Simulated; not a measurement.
Stackings of close-packed layers of CuH (tetrahedral net, letters for double layers), each relaxed to a stress under 0.05 GPa; h and k mark layers whose two neighbours have the same or different letters; energies count from the stacking AB (P6_3mc).

Level of theory: DFT PBE, scalar-relativistic, plane waves, PAW.

Settings: cutoff 420 eV, Γ-centred mesh 15×15×3 on the computed 12-atom cell, Gaussian smearing of 0.02 eV; no spin polarisation.

Start (ABCACB (hkkhkk)):

```yaml
crystal:
  lattice:
    - [2.86131, 0.00000, 0.00000]
    - [-1.43066, 2.47797, 0.00000]
    - [0.00000, 0.00000, 13.72354]
  atoms:
    - { symbol: Cu, position: [0.00000, 0.00000, 0.00000] }
    - { symbol: H, position: [0.00000, 0.00000, 0.12500] }
    - { symbol: Cu, position: [0.33333, 0.66667, 0.16667] }
    - { symbol: H, position: [0.33333, 0.66667, 0.29167] }
    - { symbol: Cu, position: [0.66667, 0.33333, 0.33333] }
    - { symbol: H, position: [0.66667, 0.33333, 0.45833] }
    - { symbol: Cu, position: [0.00000, 0.00000, 0.50000] }
    - { symbol: H, position: [0.00000, 0.00000, 0.62500] }
    - { symbol: Cu, position: [0.66667, 0.33333, 0.66667] }
    - { symbol: H, position: [0.66667, 0.33333, 0.79167] }
    - { symbol: Cu, position: [0.33333, 0.66667, 0.83333] }
    - { symbol: H, position: [0.33333, 0.66667, 0.95833] }
```

Problem. What does the relaxation give?

Solution. The free energy falls by 1 meV/atom.

- excess energy (meV/atom): 3.2
- spacing of like layers (Å): 2.309
- a (Å): 2.848
- gap on the mesh (eV): 0.54

Relaxed structure:
```xyz
12
Lattice="2.8477 0.0000 0.0000 -1.4239 2.4662 0.0000 0.0000 0.0000 13.8512" Properties=species:S:1:pos:R:3 pbc="T T T"
Cu    0.0000    0.0000   -0.0002
H     0.0000    0.0000    1.7364
Cu    0.0000    1.6441    2.2952
H     0.0000    1.6441    4.0388
Cu    1.4239    0.8221    4.6171
H     1.4239    0.8221    6.3581
Cu    0.0000    0.0000    6.9254
H     0.0000    0.0000    8.6620
Cu    1.4239    0.8221    9.2208
H     1.4239    0.8221   10.9644
Cu    0.0000    1.6441   11.5427
H     0.0000    1.6441   13.2837
```

An odd mesh misses points on the zone edge, so a gap read on it can be too wide.

The run took 2.9 min on 1 thread of Intel(R) Xeon(R) Platinum 8375C CPU @ 2.90GHz (Ice Lake) (shared host), peak memory 0.58 GiB.